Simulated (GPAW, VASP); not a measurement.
This is a calculation of CrN for VASP 6.6.1. The cell comes from a database or a generator and needn't be the stable form of this composition.

Contents of INCAR:

```
SYSTEM = CrN
  PREC = Accurate
  ENCUT = 520
  EDIFF = 1E-6
  ISMEAR = 0
  SIGMA = 0.05
  LREAL = .FALSE.
  LASPH = .TRUE.
  NELM = 150
  ALGO = Fast
  ISIF = 2
  LWAVE = .FALSE.
  LCHARG = .TRUE.
  ISPIN = 2
  MAGMOM = 3 -3 0 0
  LORBIT = 11
  LMAXMIX = 4
  LDAU = .TRUE.
  LDAUTYPE = 2
  LDAUL = 2 -1
  LDAUU = 2 0
  LDAUJ = 0 0
  LDAUPRINT = 1
  GGA = PS
  LELF = .TRUE.
  LVHAR = .TRUE.
```

Contents of KPOINTS:

```
regular mesh
0
G
  5 5 7
  0 0 0
```

Contents of POSCAR:

```
CrN
1.0
    2.6064777300      2.6064777300      0.0000000000
   -2.6064777300      2.6064777300      0.0000000000
    0.0000000000      0.0000000000      2.6064777300
Cr N
2 2
Direct
    0.0000000000      0.0000000000      0.0000000000
    0.5000000000      0.5000000000      0.0000000000
    0.5000000000      0.0000000000      0.5000000000
    0.0000000000      0.5000000000      0.5000000000
```

Potentials or basis: VASP PAW PBE potentials, release 64 (Cr_pv, N).

The run is started by

```console
$ cat potpaw_PBE.64/Cr_pv/POTCAR potpaw_PBE.64/N/POTCAR > POTCAR
$ mpirun -np 1 vasp_std > vasp.out
```

Problem. What does the same run look like in GPAW 26.7.0 (ASE script)? Potentials or basis there: PAW data sets generated for this functional, cutoff 800 eV.

Solution. As run (cutoffs and basis follow the program's own potentials, and thresholds, step limits or extra output files can differ):

File run.py:

```python
from ase.dft.bandgap import bandgap
from ase.io import read, write
from ase.units import GPa
from gpaw import GPAW, PW, setup_paths

setup_paths.insert(0, '.')

atoms = read('POSCAR')
atoms.set_initial_magnetic_moments([3.0, -3.0, 0.0, 0.0])

calc = GPAW(mode=PW(800),
            xc='PBEsol',
            kpts={'size': (5, 5, 7), 'gamma': True},
            occupations={'name': 'methfessel-paxton', 'order': 0, 'width': 0.05},
            setups={'Cr': ':d,2.0'},
            nbands=25,
            convergence={'density': 1e-05, 'energy': 1e-05},
            maxiter=150,
            txt='gpaw.txt')
atoms.calc = calc
energy = atoms.get_potential_energy()
forces = atoms.get_forces()
stress = atoms.get_stress()
calc.write('gs.gpw')
write('result.traj', atoms)
print(f'Energy: {energy:.6f} eV')
print('Forces (eV/A):')
print(forces.round(4))
print('Stress (GPa):', (stress / GPa).round(3))
print('Moments:', calc.get_magnetic_moments().round(3))
print('Fermi level:', round(calc.get_fermi_level(), 4), 'eV')
print(f'Gap: {bandgap(calc)[0]:.4f} eV, direct: {bandgap(calc, direct=True)[0]:.4f} eV')
```

POSCAR

```
CrN
1.0
    2.6064777300      2.6064777300      0.0000000000
   -2.6064777300      2.6064777300      0.0000000000
    0.0000000000      0.0000000000      2.6064777300
Cr N
2 2
Direct
    0.0000000000      0.0000000000      0.0000000000
    0.5000000000      0.5000000000      0.0000000000
    0.5000000000      0.0000000000      0.5000000000
    0.0000000000      0.5000000000      0.5000000000
```

Potentials or basis: PAW data sets generated in the run's folder for this functional, pw.

Command:

```sh
$ gpaw-setup -f PBEsol Cr N
$ OMP_NUM_THREADS=1 python run.py
```

Both were run:

|  | VASP | GPAW |
| --- | --- | --- |
| Pressure | -9.9 GPa | -4.3 GPa |
| Net moment | 0.00 μB per cell | 0.00 μB per cell |

The potentials hold 34 and 22 valence electrons a cell.

VASP's potentials were made for PBE.

The magnetic state is the one that the start led to; the real crystal's order can differ.

The two runs disagree by more than potentials and bases usually give (in gap, levels, pressure or energy); the cause wasn't traced.

How U acts hangs on each program's projectors.

Pressure is positive in compression.

Wall times: PBEsol+U single point in GPAW, 50 s on one thread of Arm Neoverse V2. Each time covers all that its run computed. The hosts were shared with other jobs.
